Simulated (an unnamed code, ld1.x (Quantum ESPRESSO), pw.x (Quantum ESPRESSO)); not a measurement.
# From atom to crystal: TM potential for Hf

```
Element                 : Hf (Z = 72)
Generator               : ld1.x (Quantum ESPRESSO) 7.5
Type                    : norm-conserving Troullier–Martins (Kleinman–Bylander form)
Functional              : PBEsol
Relativity              : scalar-relativistic
Frozen core             : [Xe] 4f14
Valence charge          : 4
Reference configuration : 5d2 6s2 6p0
Partial waves           : 6s (bound): rc 2.70 bohr; 6p (bound, empty): rc 4.20 bohr; 5d (bound): rc 2.85 bohr
Local potential         : all-electron potential smoothed inside 3.45 bohr (lloc = -1)
Core correction         : a·sin(br)/r model core, default radius (core density twice the valence density)
```

Crystal test: bcc Hf in pw.x 7.5, no spin, 13³ k-points, Fermi–Dirac smearing 0.01 Ry, cutoffs 50/200 Ry. The reference is all-electron LAPW (unnamed code) with the same functional, mesh and smearing; V0 and B0 come from Birch–Murnaghan fits to the pressures at five volumes. Errors are pseudo minus all-electron; Δ is the rms difference of the E(V) curves that follow from these fits, minima aligned, over ±6 % about the mean V0. Mesh and smearing are coarse, so the numbers serve the comparison and aren't converged zero-temperature values; the lattice is a test structure that the element need not adopt.

| V (Å³/atom) | P all-electron (GPa) | P pseudo (GPa) |
| --- | --- | --- |
| 20.302 | 5.88 | 7.77 |
| 20.836 | 2.84 | 4.44 |
| 21.370 | 0.10 | 1.43 |
| 21.904 | -2.37 | -1.27 |
| 22.439 | -4.60 | -3.71 |

All-electron: a0 = 3.497 Å (V0 = 21.39 Å³/atom), B0 = 103.7 GPa.

Pseudopotential: mean pressure error (GPa): +1.36; a0 (Å): 3.511; a0 error (%): +0.40; B0 error (%): +5.5; Δ (meV/atom): 6.1. The largest radius (4.20 bohr) exceeds half the bond length (2.86 bohr), so the spheres overlap, which is one possible source of error among others.

Question: At the middle volume, how do free energy and pressure move when the wave cutoff is lowered (ecutrho kept at four times it)?

Answer:

```
cutoff (Ry)  shift of F (meV/atom)  shift of P (GPa)
         22                  +18.5             -1.03
         30                   +2.1             -0.01
         40                   +0.5             -0.01
```

The run at the middle volume (84 k-points, 7 iterations) took about 5.1 s on one core of a shared host (Neoverse-V1, 64 threads, 503 GiB, load 22).
